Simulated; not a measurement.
A run of the program:

input.yaml

```yaml
crystal:
  lattice:
    - [0.0, 2.65265912, 2.65265912]
    - [2.65265912, 0.0, 2.65265912]
    - [2.65265912, 2.65265912, 0.0]
  atoms:
    - { symbol: Mo, position: [0.5, 0.5, 0.5] }
    - { symbol: P, position: [0.0, 0.0, 0.0] }
hamiltonian:
  xc: pbe0
  pseudopotentials: { kind: paw }
kpoints:
  mp_grid: { grid: [5, 5, 5] }
scf:
  occupations: { method: fermi_dirac, width: 0.05 }
output:
  forces: true
  stress: true
  eigenvalues: true
  write_density: true
  write_potential: true
  elf: true
  volumetric_format: npy
```

Potentials or basis: built-in PAW.

Run with:

```sh
$ dft run input.yaml --threads 2 --pin off --max-ram 5632MiB --backend cpu --events-out ev --progress --plain --runs-dir out
```

Hardware: 2 threads of Arm Neoverse V1 (shared host).

Problem. How long does it take, and how much memory?

Solution. It took 11 s on 2 threads of Arm Neoverse V1, with other jobs on the host, peak memory 0.74 GiB. Counts: scf iterations 24, plane waves 725, k points 10, bands 14.
